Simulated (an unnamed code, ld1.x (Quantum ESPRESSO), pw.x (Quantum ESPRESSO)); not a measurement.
**hafnium: does the ultrasoft potential hold in the solid?**

| Quantity | Value |
| --- | --- |
| Element | Hf (Z = 72) |
| Generator | ld1.x (Quantum ESPRESSO) 7.5 |
| Type | ultrasoft |
| Functional | LDA (PW92) |
| Relativity | scalar-relativistic |
| Frozen core | [Kr] 4d10 4f14 5s2 |
| Valence charge | 10 |
| Reference configuration | 5p6 5d2 6s1 6p0 (charge +1) |
| Partial waves | 6s (bound): rcut 2.60, rcutus 2.85 bohr; 6s channel at 4.5 Ry: rcut 2.60, rcutus 2.85 bohr; 5p (bound): rcut 1.95, rcutus 2.35 bohr; 6p (bound, empty): rcut 1.95, rcutus 2.35 bohr; 5d (bound): rcut 2.25, rcutus 2.95 bohr; 5d channel at 0.2 Ry: rcut 2.25, rcutus 2.95 bohr; 5f channel at -0.1 Ry: rcut 2.15, rcutus 2.85 bohr |
| Local potential | all-electron potential smoothed inside 2.45 bohr (lloc = -2) |
| Core correction | none |
| Augmentation charge | PSQ, inside the norm-conserving radii |

Atomic tests: cutoffs needed: 15 Ry and 25 Ry (the cutoffs (Ry, on a coarse ladder) from which the occupation-weighted sum of valence levels, in a spherical-Bessel basis at the reference potential, stays within 10 and 1 mRy of its value at 400 Ry); ghost test: no extra level below or beside the all-electron valence levels (s, p, d, f tested) (spherical-Bessel basis up to 400 Ry, 20 bohr box); largest excitation error: +20 meV (all-electron minus pseudo) for 5p6 5d1 6s2 6p1, out of 7 test configurations.

Crystal test: bcc Hf in pw.x 7.5, no spin, 13³ k-points, Fermi–Dirac smearing 0.01 Ry, cutoffs 40/320 Ry. The lattice is a test structure that the element need not adopt, and mesh and smearing are coarse.

pw.x input:

```
&control
  calculation='scf', prefix='x', pseudo_dir='./', outdir='./tmp', tstress=.true., disk_io='low'
/
&system
  ibrav=0, nat=1, ntyp=1, ecutwfc=40, ecutrho=320, nbnd=12,
  occupations='smearing', smearing='fd', degauss=0.01
/
&electrons
  conv_thr=1e-09, mixing_beta=0.4, electron_maxstep=70
/
ATOMIC_SPECIES
Hf 1.0 Hf.UPF
CELL_PARAMETERS angstrom
  -1.72556517 1.72556517 1.72556517
  1.72556517 -1.72556517 1.72556517
  1.72556517 1.72556517 -1.72556517
ATOMIC_POSITIONS crystal
Hf 0.0000 0.0000 0.0000
K_POINTS automatic
13 13 13 0 0 0
```

```bash
pw.x < Hf.scf.in > Hf.scf.out
```

How does the run end?

It converges; the pressure is -2.42 GPa against -0.24 GPa from all-electron LAPW. The largest radius (2.95 bohr) exceeds half the bond length (2.82 bohr), so the spheres overlap, which is one possible source of error among others. This is a poor potential for the solid. The log shows:

```
     estimated scf accuracy    <       0.63793510 Ry
     iteration #  2     ecut=    40.00 Ry     beta= 0.40
     negative rho (up, down):  9.614E-05 0.000E+00
     total energy              =     -63.33438167 Ry
     estimated scf accuracy    <       0.11893700 Ry
     iteration #  3     ecut=    40.00 Ry     beta= 0.40
     negative rho (up, down):  9.451E-05 0.000E+00
     total energy              =     -63.38431429 Ry
     estimated scf accuracy    <       0.00641406 Ry
     iteration #  4     ecut=    40.00 Ry     beta= 0.40
     negative rho (up, down):  7.684E-05 0.000E+00
     total energy              =     -63.38749068 Ry
     estimated scf accuracy    <       0.01058705 Ry
     [... 13 iterations left out ...]
     iteration # 18     ecut=    40.00 Ry     beta= 0.40
     negative rho (up, down):  7.156E-04 0.000E+00
     total energy              =     -63.38270151 Ry
     estimated scf accuracy    <       0.00000956 Ry
     iteration # 19     ecut=    40.00 Ry     beta= 0.40
     negative rho (up, down):  7.459E-04 0.000E+00
     total energy              =     -63.38270256 Ry
     estimated scf accuracy    <       0.00000020 Ry
     iteration # 20     ecut=    40.00 Ry     beta= 0.40
     negative rho (up, down):  7.335E-04 0.000E+00
     total energy              =     -63.38270262 Ry
     estimated scf accuracy    <       0.00000010 Ry
     iteration # 21     ecut=    40.00 Ry     beta= 0.40
     negative rho (up, down):  7.324E-04 0.000E+00
     the Fermi energy is    14.1101 ev
!    total energy              =     -63.38270263 Ry
     estimated scf accuracy    <          8.1E-10 Ry
     smearing contrib. (-TS)   =      -0.00785846 Ry
     The total energy is F=E-TS. E is the sum of the following terms:
     one-electron contribution =      -5.44054233 Ry
     hartree contribution      =       6.73123539 Ry
     xc contribution           =      -8.86354724 Ry
     ewald contribution        =     -55.80198998 Ry
     convergence has been achieved in  21 iterations
          total   stress  (Ry/bohr**3)                   (kbar)     P=      -24.24
```

Timing: one of the runs behind this took 4.3 s of wall time on one thread of Arm Neoverse V1. The machine was shared, so the time is rough.
